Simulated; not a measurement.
Theory: DFT PBE, scalar-relativistic, plane waves, PAW. Settings: cutoff 420 eV, Γ-centred meshes spaced at most about 0.3 Å⁻¹, and about 0.25 Å⁻¹ or finer for metals (2π included), Gaussian smearing. No spin polarisation.

Temperature and zero-point effects are left out.

Task: Order these relaxed structures of Hf2Cl5 by energy, lowest first, with the energy over the lowest of them.
A.

Space group P2/m (No. 10). a = 5.291 Å, b = 4.979 Å, c = 7.531 Å, α = 90.00°, β = 101.65°, γ = 90.00°
```
atom  site  symmetry       x       y       z
  Hf    2m         m  0.3680  0.0000  0.1531
  Cl    2n         m  0.3368  0.5000  0.1697
  Cl    2m         m  0.8632  0.0000  0.1781
  Cl    1g       2/m  0.5000  0.0000  0.5000
```

B.

Space group C2/m (No. 12). a = 15.927 Å, b = 3.181 Å, c = 7.136 Å, α = 90.00°, β = 91.84°, γ = 90.00°
```tsv
atom	site	symmetry	x	y	z
Hf	4i	m	0.0521	0.5000	0.3128
Cl	4i	m	0.4176	0.5000	0.3889
Cl	4i	m	0.3283	0.5000	0.7650
Cl	2a	2/m	0.0000	0.0000	0.0000
```

Result: A (0 meV/atom), B (66 meV/atom). Counting Cl atoms around Hf (those within 1.25 times the shortest such distance or 1.15 times the sum of covalent radii, 1.27 where that leaves under three): A has Hf 6; B has Hf 8. Both come from invented guesses. The lowest form computed isn't among them: it has space group C2/m (No. 12), 30.1 Å³/atom and lies 27 meV/atom below the best shown.

Weakly bound directions are ill-defined at this level, which has no dispersion term (C2/m), and this can change margins and order among such cells. Spin–orbit coupling, which can matter for Hf, is left out. In P2/m, C2/m an odd number of electrons in the primitive cell allows no gap without spin; a larger cell or a magnetic state could open one. A magnetic state wasn't ruled out in cells without spin, among them P2/m, C2/m. Cells relaxed within their symmetry can be saddle points. Some types were kept out of the candidates beforehand, so the set may lack a known form.
